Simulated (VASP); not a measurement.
# PtSe₂: self-consistent run, by LTBOUNDLIBXC

PtSe₂, P-3m1 (no. 164), 3 atoms in the cell. TPSS; PAW potentials Pt, Se (PBE set).

| LTBOUNDLIBXC | Pressure (GPa) | Gap on the mesh (eV) | Time (s) |
|---|---|---|---|
| default | 6.16 | 0.000 | 169 |
| .TRUE. | 6.16 | 0.000 | 119 |

## Input of the first row

INCAR:
```
SYSTEM = PtSe2
PREC = Accurate
ENCUT = 520
EDIFF = 1E-7
ISMEAR = 0
SIGMA = 0.02
LREAL = .FALSE.
LASPH = .TRUE.
ALGO = Normal
NELM = 100
ISIF = 2
LWAVE = .FALSE.
LCHARG = .FALSE.
METAGGA = LIBXC
LMIXTAU = .TRUE.
LIBXC1 = MGGA_X_TPSS
LIBXC2 = MGGA_C_TPSS
GGA_COMPAT = .FALSE.
```

KPOINTS:
```
k-points
0
Gamma
  7 7 5
```

POSCAR:
```
PtSe2
1.0
    3.7240000000      0.0000000000      0.0000000000
   -1.8620000000      3.2250786037      0.0000000000
    0.0000000000      0.0000000000      5.0620000000
Pt Se
1 2
Direct
    0.0000000000      0.0000000000      0.0000000000
    0.6666666667      0.3333333333      0.7500000000
    0.3333333333      0.6666666667      0.2500000000
```

Commands:
```
cat potpaw_PBE.64/Pt/POTCAR potpaw_PBE.64/Se/POTCAR > POTCAR
mpirun -np 1 vasp_std > vasp.out
```

Changes of the last row against the first:
```
+ LTBOUNDLIBXC = True
```

VASP 6.6.1 took 169 s on 1 core (Intel Xeon Platinum 8488C (Sapphire Rapids)), a shared host.
